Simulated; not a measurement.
# Relaxing Si3Sn

The calculation used an electronic-structure code, DFT r2SCAN, scalar-relativistic, plane waves, PAW. Cutoff 500 eV, Γ-centred k mesh, Gaussian smearing, no spin polarisation in the final step.

The start puts Si3Sn on the Na3As structure type (P6_3/mmc, No. 194), with Sn in place of As, Si in place of Na, at a guessed volume.

```xyz
8
Lattice="4.7574 0.0000 0.0000 -2.3787 4.1200 0.0000 0.0000 0.0000 8.3113" Properties=species:S:1:pos:R:3 pbc="T T T"
Si    0.0000    0.0000    2.0778
Si    0.0000    0.0000    6.2335
Si    0.0000    2.7467    4.8480
Si    2.3787    1.3733    0.6923
Si    0.0000    2.7467    7.6190
Si    2.3787    1.3733    3.4633
Sn    0.0000    2.7467    2.0778
Sn    2.3787    1.3733    6.2335
```

Cell and atoms relax at zero pressure; the relaxation can't lower the symmetry of the start.

Formation energies are uncorrected and refer to the elements' standard structures at the same level.

Which crystal results?

It keeps P6_3/mmc (No. 194). The result has the Na3As structure. Conventional cell: a = 4.732 Å, c = 8.244 Å. Si on Wyckoff site b (2 atoms of the primitive cell) has 3 Sn at 2.73 Å and 6 Si at 3.02 Å; Si on Wyckoff site f (4 atoms of the primitive cell) has 1 Si at 2.55 Å, 4 Sn at 2.85–3.02 Å and 6 Si at 3.02–3.15 Å; Sn has 5 Si at 2.73–2.85 Å and 6 Si at 3.02 Å.

Space group P6_3/mmc (No. 194). a = 4.732 Å, b = 4.732 Å, c = 8.244 Å, α = 90.00°, β = 90.00°, γ = 120.00°
```csv
atom,site,symmetry,x,y,z
Si,2b,-6m2,0.0000,0.0000,0.2500
Si,4f,3m.,0.3333,0.6667,0.5951
Sn,2c,-6m2,0.3333,0.6667,0.2500
```

What are its volume, energy, density and gap?

The volume per atom is 19.98 Å³, the density is 4.22 g/cm³ and the energy over the elements is 0.98 eV/atom. The gap on the 12×12×6 mesh is 0 eV (a metal).

The final run used a 12×12×6 mesh on its 8-atom cell and 0.10 eV smearing. The k mesh leaves about 4 meV/atom of noise in metals. A structure relaxed within its symmetry needn't be a true minimum.

Cost: 2 runs of about 4.9 core-minutes in all, on Arm Neoverse V2 (shared hosts).